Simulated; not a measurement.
# Pressure against volume in Ta5AlB2

The cell was found from a proposed guess, not taken from experiment.

Computed with DFT PBE, scalar-relativistic, plane waves, PAW. Cutoff 420 eV, Γ-centred 8×8×8 mesh (16-atom cell), Gaussian smearing of 0.10 eV, no spin polarisation.

```cif
data_structure
_symmetry_space_group_name_H-M 'I4/mcm'
_symmetry_Int_Tables_number 140
_cell_length_a 6.2947
_cell_length_b 6.2947
_cell_length_c 11.7659
_cell_angle_alpha 90.000
_cell_angle_beta 90.000
_cell_angle_gamma 90.000
_cell_volume 466.20
loop_
_atom_site_label
_atom_site_type_symbol
_atom_site_symmetry_multiplicity
_atom_site_Wyckoff_symbol
_atom_site_fract_x
_atom_site_fract_y
_atom_site_fract_z
_atom_site_occupancy
Ta1 Ta 16 l 0.16795 0.66795 0.13505 1
Ta2 Ta 4 c 0.50000 0.50000 0.00000 1
Al1 Al 4 a 0.00000 0.00000 0.25000 1
B1 B 8 h 0.88004 0.61996 0.00000 1
```

The cell was set to several volumes, with shape and atoms relaxed at each where symmetry leaves them free. Pressure is positive in compression, and energies count from the lowest row. No row has a gap on its mesh.

```
row  V (Å³/atom)  P (GPa)  ΔE (meV/atom)
  1       12.821    35.75          175.4
  2       13.258    24.67           93.3
  3       13.695        ?              ?
  4       14.132     6.99            9.3
  5       14.569     0.01            0.0
  6       15.006    -5.98            8.3
  7       15.443   -11.04           31.7
  8       16.026   -16.54           82.2
```

Problem. Find B = −V·ΔP/ΔV from rows 4 and 6 and from rows 1 and 2, and from the two its slope B′ and its value B0 at zero pressure.

Solution. Rows 4 and 6 give −(14.132 + 15.006)/2 × (-5.98 − (6.99))/(15.006 − 14.132) = 216.2 GPa at a mean pressure of 0.50 GPa. Rows 1 and 2 give −(12.821 + 13.258)/2 × (24.67 − (35.75))/(13.258 − 12.821) = 330.6 GPa at a mean pressure of 30.21 GPa. So B′ = (330.6 − 216.2)/(30.21 − (0.50)) = 3.85 and B0 = 216.2 − 3.85 × (0.50) = 214.3 GPa. A third-order Birch–Murnaghan fit to all the energies gives B0 = 214.0 GPa and B′ = 4.2.

Problem. Estimate the pressure and energy of row 3.

Solution. From row 5, V0 = 14.569 × (1 + (0.01)/214.3) = 14.570 Å³/atom. Murnaghan's form P = (B0/B′)·[(V0/V)^B′ − 1] gives (214.3/3.85) × [(14.570/13.695)^3.85 − 1] = 14.99 GPa; the computed pressure is 15.15 GPa, so the estimate is off by -0.16 GPa. The work of compression from row 4, with the mean of the two pressures, gives ΔE = 9.3 + (14.99 + 6.99)/2 × (14.132 − 13.695)/160.2 × 1000 = 39.3 meV/atom (1 eV/Å³ = 160.2 GPa); the computed value is 39.3 meV/atom.

These runs have no spin–orbit coupling, which can matter for Ta. All volumes keep the k mesh of the relaxed cell. A later test with randomly moved atoms came back to the same energy, though modes that don't fit the test's cell weren't probed.

Wall time of the runs with 16 atoms in the input, where recorded: PBE cell relaxation (2 runs), 38 s to 2.2 min each; PBE fixed-volume relaxation (7 runs), 2 to 3 min each. They ran on one thread of AMD EPYC 9R45 (Zen 5). Launch command: `dft run input.yaml --threads 1 --pin off --max-ram 2560MiB --backend cpu --events-out ev --progress --plain --runs-dir out`. This isn't a like-for-like benchmark. The hosts were shared, and the program was a development build.
